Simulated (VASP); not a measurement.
# K: drag along a line

K, slab, 13 atoms in the cell. PBE, constrained relaxations along a path; PAW potentials K_sv (PBE set).

Path: drag along a line, K hops from a hollow site to the next hollow site of K(100).

## Input

INCAR:
```
ALGO = Normal ; EDIFF = 1E-6
EDIFFG = -0.03 ; ENCUT = 300
IBRION = 2 ; ISIF = 2
ISMEAR = 1 ; KPAR = 2
LASPH = T ; LCHARG = F
LREAL = F ; LWAVE = F
NELM = 100 ; NSW = 60
POTIM = 0.5 ; PREC = Normal
SIGMA = 0.1
```

KPOINTS:
```
k-points
0
Gamma
  2 2 1
```

POSCAR.step1:
```
K
1.0
    9.5936650821      0.0000000000      0.0000000000
    0.0000000000      9.5936650821      0.0000000000
    0.0000000000      0.0000000000     21.9537456360
K
13
Selective dynamics
Direct
    0.0000000000      0.0000000000      0.2733018820  F F F
    0.5000000000      0.0000000000      0.2733018820  F F F
    0.0000000000      0.5000000000      0.2733018820  F F F
    0.5000000000      0.5000000000      0.2733018820  F F F
    0.2500000000      0.2500000000      0.4278027528  T T T
    0.7500000000      0.2500000000      0.4278027528  T T T
    0.2500000000      0.7500000000      0.4278027528  T T T
    0.7500000000      0.7500000000      0.4278027528  T T T
    0.0000000000      0.0000000000      0.5823036236  T T T
    0.5000000000      0.0000000000      0.5823036236  T T T
    0.0000000000      0.5000000000      0.5823036236  T T T
    0.5000000000      0.5000000000      0.5823036236  T T T
    0.2500000000      0.2500000000      0.6770444242  F T T
```

POSCAR.step2:
```
K
1.0
    9.5936650821      0.0000000000      0.0000000000
    0.0000000000      9.5936650821      0.0000000000
    0.0000000000      0.0000000000     21.9537456360
K
13
Selective dynamics
Direct
    0.0000000000      0.0000000000      0.2733018820  F F F
    0.5000000000      0.0000000000      0.2733018820  F F F
    0.0000000000      0.5000000000      0.2733018820  F F F
    0.5000000000      0.5000000000      0.2733018820  F F F
    0.2500000000      0.2500000000      0.4278027528  T T T
    0.7500000000      0.2500000000      0.4278027528  T T T
    0.2500000000      0.7500000000      0.4278027528  T T T
    0.7500000000      0.7500000000      0.4278027528  T T T
    0.0000000000      0.0000000000      0.5823036236  T T T
    0.5000000000      0.0000000000      0.5823036236  T T T
    0.0000000000      0.5000000000      0.5823036236  T T T
    0.5000000000      0.5000000000      0.5823036236  T T T
    0.1500000000      0.2500000000      0.6770444242  F T T
```

POSCAR.step3:
```
K
1.0
    9.5936650821      0.0000000000      0.0000000000
    0.0000000000      9.5936650821      0.0000000000
    0.0000000000      0.0000000000     21.9537456360
K
13
Selective dynamics
Direct
    0.0000000000      0.0000000000      0.2733018820  F F F
    0.5000000000      0.0000000000      0.2733018820  F F F
    0.0000000000      0.5000000000      0.2733018820  F F F
    0.5000000000      0.5000000000      0.2733018820  F F F
    0.2500000000      0.2500000000      0.4278027528  T T T
    0.7500000000      0.2500000000      0.4278027528  T T T
    0.2500000000      0.7500000000      0.4278027528  T T T
    0.7500000000      0.7500000000      0.4278027528  T T T
    0.0000000000      0.0000000000      0.5823036236  T T T
    0.5000000000      0.0000000000      0.5823036236  T T T
    0.0000000000      0.5000000000      0.5823036236  T T T
    0.5000000000      0.5000000000      0.5823036236  T T T
    0.0750000000      0.2500000000      0.6770444242  F T T
```

POSCAR.step4:
```
K
1.0
    9.5936650821      0.0000000000      0.0000000000
    0.0000000000      9.5936650821      0.0000000000
    0.0000000000      0.0000000000     21.9537456360
K
13
Selective dynamics
Direct
    0.0000000000      0.0000000000      0.2733018820  F F F
    0.5000000000      0.0000000000      0.2733018820  F F F
    0.0000000000      0.5000000000      0.2733018820  F F F
    0.5000000000      0.5000000000      0.2733018820  F F F
    0.2500000000      0.2500000000      0.4278027528  T T T
    0.7500000000      0.2500000000      0.4278027528  T T T
    0.2500000000      0.7500000000      0.4278027528  T T T
    0.7500000000      0.7500000000      0.4278027528  T T T
    0.0000000000      0.0000000000      0.5823036236  T T T
    0.5000000000      0.0000000000      0.5823036236  T T T
    0.0000000000      0.5000000000      0.5823036236  T T T
    0.5000000000      0.5000000000      0.5823036236  T T T
    0.0000000000      0.2500000000      0.6770444242  F T T
```

POSCAR.step5:
```
K
1.0
    9.5936650821      0.0000000000      0.0000000000
    0.0000000000      9.5936650821      0.0000000000
    0.0000000000      0.0000000000     21.9537456360
K
13
Selective dynamics
Direct
    0.0000000000      0.0000000000      0.2733018820  F F F
    0.5000000000      0.0000000000      0.2733018820  F F F
    0.0000000000      0.5000000000      0.2733018820  F F F
    0.5000000000      0.5000000000      0.2733018820  F F F
    0.2500000000      0.2500000000      0.4278027528  T T T
    0.7500000000      0.2500000000      0.4278027528  T T T
    0.2500000000      0.7500000000      0.4278027528  T T T
    0.7500000000      0.7500000000      0.4278027528  T T T
    0.0000000000      0.0000000000      0.5823036236  T T T
    0.5000000000      0.0000000000      0.5823036236  T T T
    0.0000000000      0.5000000000      0.5823036236  T T T
    0.5000000000      0.5000000000      0.5823036236  T T T
   -0.0750000000      0.2500000000      0.6770444242  F T T
```

POSCAR.step6:
```
K
1.0
    9.5936650821      0.0000000000      0.0000000000
    0.0000000000      9.5936650821      0.0000000000
    0.0000000000      0.0000000000     21.9537456360
K
13
Selective dynamics
Direct
    0.0000000000      0.0000000000      0.2733018820  F F F
    0.5000000000      0.0000000000      0.2733018820  F F F
    0.0000000000      0.5000000000      0.2733018820  F F F
    0.5000000000      0.5000000000      0.2733018820  F F F
    0.2500000000      0.2500000000      0.4278027528  T T T
    0.7500000000      0.2500000000      0.4278027528  T T T
    0.2500000000      0.7500000000      0.4278027528  T T T
    0.7500000000      0.7500000000      0.4278027528  T T T
    0.0000000000      0.0000000000      0.5823036236  T T T
    0.5000000000      0.0000000000      0.5823036236  T T T
    0.0000000000      0.5000000000      0.5823036236  T T T
    0.5000000000      0.5000000000      0.5823036236  T T T
   -0.1500000000      0.2500000000      0.6770444242  F T T
```

POSCAR.step7:
```
K
1.0
    9.5936650821      0.0000000000      0.0000000000
    0.0000000000      9.5936650821      0.0000000000
    0.0000000000      0.0000000000     21.9537456360
K
13
Selective dynamics
Direct
    0.0000000000      0.0000000000      0.2733018820  F F F
    0.5000000000      0.0000000000      0.2733018820  F F F
    0.0000000000      0.5000000000      0.2733018820  F F F
    0.5000000000      0.5000000000      0.2733018820  F F F
    0.2500000000      0.2500000000      0.4278027528  T T T
    0.7500000000      0.2500000000      0.4278027528  T T T
    0.2500000000      0.7500000000      0.4278027528  T T T
    0.7500000000      0.7500000000      0.4278027528  T T T
    0.0000000000      0.0000000000      0.5823036236  T T T
    0.5000000000      0.0000000000      0.5823036236  T T T
    0.0000000000      0.5000000000      0.5823036236  T T T
    0.5000000000      0.5000000000      0.5823036236  T T T
   -0.2500000000      0.2500000000      0.6770444242  F T T
```

Commands (each step's output is kept before the next begins):
```
cat potpaw_PBE.64/K_sv/POTCAR > POTCAR
cp POSCAR.step1 POSCAR
mpirun -np 8 vasp_std > vasp.out
cp POSCAR.step2 POSCAR
mpirun -np 8 vasp_std > vasp.out
cp POSCAR.step3 POSCAR
mpirun -np 8 vasp_std > vasp.out
cp POSCAR.step4 POSCAR
mpirun -np 8 vasp_std > vasp.out
cp POSCAR.step5 POSCAR
mpirun -np 8 vasp_std > vasp.out
cp POSCAR.step6 POSCAR
mpirun -np 8 vasp_std > vasp.out
cp POSCAR.step7 POSCAR
mpirun -np 8 vasp_std > vasp.out
```

## Result

- Barrier (eV): 0.106
- Ionic steps, all stages: 87
- Electronic steps, all stages: 1091

Energy along the pull:

| Share of the way | Energy above the start (eV) |
|---|---|
| 0 | 0.000 |
| 0.2 | 0.036 |
| 0.35 | 0.081 |
| 0.5 | 0.106 |
| 0.65 | 0.081 |
| 0.8 | 0.036 |
| 1 | 0.000 |

The slab is face-centred cubic K(100), which isn't the element's stable structure, in-plane cell 9.59 × 9.59 Å, with 2 × 2 k points.

Limits: the adatom repeats in each 2 x 2 surface cell, and the slab has three layers.

VASP 6.6.1 took 3384 s on 8 cores (Intel Xeon Platinum 8488C (Sapphire Rapids)), a shared host.
